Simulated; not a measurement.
Below is a relaxed structure of Hf2SnSe6. The cell was found from a structure generator's guess, not taken from experiment.

All numbers below come from an electronic-structure code, DFT PBE, scalar-relativistic, plane waves, PAW. Cutoff 420 eV, Γ-centred mesh, Gaussian smearing, no spin polarisation.

```yaml
crystal:
  lattice:
    - [3.30594, 1.90869, 7.18220]
    - [-3.30594, 1.90869, 7.18220]
    - [0.00000, -3.81737, 7.18220]
  atoms:
    - { symbol: Hf, position: [0.33335, 0.33335, 0.33335] }
    - { symbol: Hf, position: [0.66665, 0.66665, 0.66665] }
    - { symbol: Sn, position: [0.00000, 0.00000, 0.00000] }
    - { symbol: Se, position: [0.41318, 0.07367, 0.73405] }
    - { symbol: Se, position: [0.73405, 0.41318, 0.07367] }
    - { symbol: Se, position: [0.07367, 0.73405, 0.41318] }
    - { symbol: Se, position: [0.26595, 0.58682, 0.92633] }
    - { symbol: Se, position: [0.58682, 0.92633, 0.26595] }
    - { symbol: Se, position: [0.92633, 0.26595, 0.58682] }
```

Formation energies are uncorrected and refer to the elements' standard structures at the same level. The references include grey tin.

(1) What space group does it have?

(2) How far does it lie from the elements in energy?

(3) Is it a metal?

## Answers

(1) R-3 (No. 148), with Hf and Sn ordered on cadmium iodide sites. Conventional cell: a = 6.612 Å, c = 21.547 Å. Hf is surrounded by 6 Se at 2.70 Å; Sn is surrounded by 6 Se at 2.75 Å; around Se lie 2 Hf at 2.70 Å and 1 Sn at 2.75 Å.

(2) −0.958 eV/atom.

(3) No, the gap on the 6×6×6 mesh is 0.17 eV.

The last run used a 6×6×6 mesh for its 9-atom cell and Gaussian smearing of 0.01 eV. No dispersion correction is applied, so the spacing and binding between layers, chains or molecules are poorly described. Spin–orbit coupling, which can matter for Hf, is left out. Kohn–Sham gaps at this level usually fall short of measured ones. The reference form of Se is held partly by dispersion forces, which this level lacks. Small gaps are read on the mesh alone, and bands can cross between its points. A structure relaxed within its symmetry needn't be a true minimum. Another cell of Hf2SnSe6 relaxed alike, in P-3m1, lies 48 meV/atom lower, so this cell isn't the stable form at this level.

Wall time of the runs with 9 atoms in the input, where recorded: PBE single point, 15 s; PBE cell relaxation (3 runs), 4.9 to 28 min each. They ran on one thread of Arm Neoverse N1. Launch command: `dft run input.yaml --threads 1 --pin off --max-ram 2560MiB --backend cpu --events-out ev --progress --plain --runs-dir out`. The times give a sense of scale, and aren't a controlled comparison. The hosts were shared, so the times are rough. The program was a development build.
